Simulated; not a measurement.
The cell of ZnSnN2 is invented: random cell by space group and Wyckoff sites (P-6m2, No. 187). Its size is a rough estimate.

```cif
data_structure
_symmetry_space_group_name_H-M 'P 1'
_symmetry_Int_Tables_number 1
_cell_length_a 4.0523
_cell_length_b 4.0523
_cell_length_c 4.7945
_cell_angle_alpha 90.000
_cell_angle_beta 90.000
_cell_angle_gamma 120.000
_cell_volume 68.18
loop_
_atom_site_label
_atom_site_type_symbol
_atom_site_fract_x
_atom_site_fract_y
_atom_site_fract_z
_atom_site_occupancy
Zn1 Zn 0.00000 0.00000 0.00000 1
Sn1 Sn 0.66667 0.33333 0.00000 1
N1 N 0.00000 0.00000 0.63770 1
N2 N 0.00000 0.00000 0.36230 1
```

Computed with DFT PBE, scalar-relativistic, plane waves, PAW. Cutoff 420 eV, Gaussian smearing, Γ-centred meshes. Cell and atoms relax first on a coarse mesh and then on a finer one. In between, the cell is made exact in the group found at 0.06 Å. In metals the finer mesh still leaves noise of several meV/atom or more. The steps can't lower the symmetry of their start. No spin polarisation.

A guess keeps its type if space group and coordination stay and the shape of the cell changes little (axis ratios within about 15 %, angles within 6°); the volume may change.

Task: Does it keep its structure type, or change into something else?

Result: It doesn't keep its type. The symmetry stays P-6m2 (No. 187). The volume per atom grows by 161.4 %, from 17.0 to 44.6 Å³. The shortest distance goes from 1.32 Å (N–N) to 1.10 Å (N–N). The ratio c/a of the conventional cell changes by a factor of 1.86. Counting neighbours within 15 % of an atom's shortest distance, the start has N 1, Sn 3, Zn 2 and the end N 1, Sn 3, Zn 3. In detail, at the end around Zn lie 3 Sn at 2.62 Å; around Sn lie 3 Zn at 2.62 Å; N has 1 N at 1.10 Å.

```
Zn Sn N
1.0
     4.53600    0.00000    0.00000
    -2.26800    3.92829    0.00000
     0.00000    0.00000   10.00235
Zn Sn N
1 1 2
Cartesian
  0.0000 0.0000 0.0000
  2.2680 1.3094 0.0000
  0.0000 0.0000 5.5524
  0.0000 0.0000 4.4500
```

The last run used a 12×12×6 mesh (in the run's order of axes) for its 4-atom cell and Gaussian smearing of 0.10 eV. Weakly bound directions are ill-defined at this level, which has no dispersion term. Symmetry constrained the relaxation, so the result can be a saddle point. Another cell of ZnSnN2 relaxed alike, in Cm, lies 157 meV/atom lower, so this cell isn't the stable form at this level.

Wall times with 4 atoms in the input, where recorded: PBE single point, 3.2 s; PBE cell relaxation (4 runs), 67 s to 7.5 min each. They ran on one thread of Intel Xeon at 2.7 GHz. Launch command: `dft run input.yaml --threads 1 --pin off --max-ram 2560MiB --backend cpu --events-out ev --progress --plain --runs-dir out`. Each time covers all that its run computed. The hosts were shared, and the program was a development build.
